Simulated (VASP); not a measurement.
ZrBr under changes of volume

One of the cells (22.173 Å³/atom); the others are scaled copies at fixed shape and fractional positions:

```
CELL_PARAMETERS angstrom
0.00000 2.80938 2.80938
2.80938 0.00000 2.80938
2.80938 2.80938 0.00000
ATOMIC_POSITIONS crystal
Zr 0.50000 0.50000 0.50000
Br 0.00000 0.00000 0.00000
```

The cell was built by a generator and needn't be a form met in nature.

* Program: VASP 6.6.1
* Functional: PBE
* Potentials or basis: VASP PAW PBE potentials, release 64 (Zr_sv, Br)
* Cutoff: 520 eV
* k mesh: 8 × 8 × 8
* Occupations: fermi-dirac, width 0.05 eV
* Spin: no spin polarisation

| volume (Å³/atom) | energy over the lowest point (meV/atom) | pressure (GPa) |
| --- | --- | --- |
| 20.434 | 16.91 | 4.9 |
| 20.869 | 6.38 | 3.0 |
| 21.304 | 0.64 | 1.4 |
| 22.173 | 0.00 | -1.3 |
| 22.608 | 5.06 | -2.5 |
| 23.043 | ? | ? |

**Question.** What does the run at 23.043 Å³/atom give?

**Answer.** Energy over the lowest point 13.40 meV/atom; pressure -3.7 GPa.

Worked out: A Birch-Murnaghan fit of order 3 (a polynomial in V^(-2/3)) to the other rows has its minimum at 21.76 Å³/atom with B0 = V·E''(V) = 67 GPa and B' = 3.4. It gives 13.04 meV/atom at 23.043 Å³/atom, against the run's 13.40, and -dE/dV = -3.5 GPa, against -3.7.

Energies are extrapolated to zero smearing.

Caveats: an odd number of electrons without spin polarisation forces a metal; a magnetic or distorted state may lie lower.

Run times: 6 timed runs behind this (PBE equation of state; inputs of 2 atoms) needed 20 to 26 s of wall time each (median 25 s), on one MPI rank of Intel Xeon Platinum 8488C (Sapphire Rapids). Launch command: `mpirun -np 1 vasp_std > vasp.out`. The hosts were shared with other jobs, which can slow a run.
